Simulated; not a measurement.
All numbers below come from DFT PBE, scalar-relativistic, plane waves, PAW. All cells share a 420 eV cutoff and Γ-centred k meshes spaced at most about 0.3 Å⁻¹ (about 0.25 or finer for metals, 2π included). No spin polarisation.

Each guess is relaxed in cell and atoms at zero pressure, on a coarse mesh first where it starts far from rest and then on a converged one. The steps can't lower the symmetry of the start, but it can rise. Energies are static (0 K, no zero-point motion).

Two unrelaxed guesses for Li₂ZrO₂:

A.

```yaml
crystal:
  lattice:
    - [-1.59761, 1.59761, 5.53259]
    - [1.59761, -1.59761, 5.53259]
    - [1.59761, 1.59761, -5.53259]
  atoms:
    - { symbol: Li, position: [0.33364, 0.33364, 0.00000] }
    - { symbol: Li, position: [0.66636, 0.66636, 0.00000] }
    - { symbol: Zr, position: [0.00000, 0.00000, 0.00000] }
    - { symbol: O, position: [0.25000, 0.75000, 0.50000] }
    - { symbol: O, position: [0.75000, 0.25000, 0.50000] }
```

B.

```yaml
crystal:
  lattice:
    - [4.34792, 0.00000, 0.00000]
    - [-2.17396, 3.76541, 0.00000]
    - [0.00000, 0.00000, 3.82396]
  atoms:
    - { symbol: Li, position: [0.33333, 0.66667, 0.81315] }
    - { symbol: Li, position: [0.66667, 0.33333, 0.81315] }
    - { symbol: Zr, position: [0.00000, 0.00000, 0.34287] }
    - { symbol: O, position: [0.33333, 0.66667, 0.22780] }
    - { symbol: O, position: [0.66667, 0.33333, 0.22780] }
```

Problem. Do they relax into the same structure? If not, which is lower?

Solution. No. B ends lower, by 78 meV/atom. A: I4/mmm at 11.3 Å³/atom → I4/mmm at 9.5 Å³/atom; B: P6mm at 12.5 Å³/atom → P6/mmm at 10.8 Å³/atom. Counting O atoms around Li and Zr (those within 1.25 times the shortest such distance or 1.15 times the sum of covalent radii, 1.27 where that leaves under three), the end of A has Li 4, Zr 8 and the end of B has Li 2, Zr 6. End of A. Conventional cell: a = 3.642 Å, c = 7.129 Å. Li is surrounded by 4 O at 1.91 Å, 1 Zr at 2.37 Å, 1 Li at 2.38 Å, 4 Li at 2.83 Å and 4 Zr at 2.84 Å; Zr is surrounded by 2 Li at 2.37 Å, 8 O at 2.55 Å and 8 Li at 2.84 Å; around O lie 4 Li at 1.91 Å and 4 Zr at 2.55 Å. End of B. Conventional cell: a = 4.079 Å, c = 3.753 Å. Around Li lie 2 O at 1.88 Å, 3 Li at 2.36 Å, 6 O at 3.01 Å and 6 Zr at 3.01 Å; Zr has 6 O at 2.36 Å and 12 Li at 3.01 Å; around O lie 2 Li at 1.88 Å, 3 O at 2.36 Å and 3 Zr at 2.36 Å.

Ends held by symmetry can be saddle points. Neither end is the lowest form computed: that has space group P-3m1 (No. 164) and lies 0.47 eV/atom below the better end. Some candidate types were left out of the draw beforehand, so a known form may be missing.
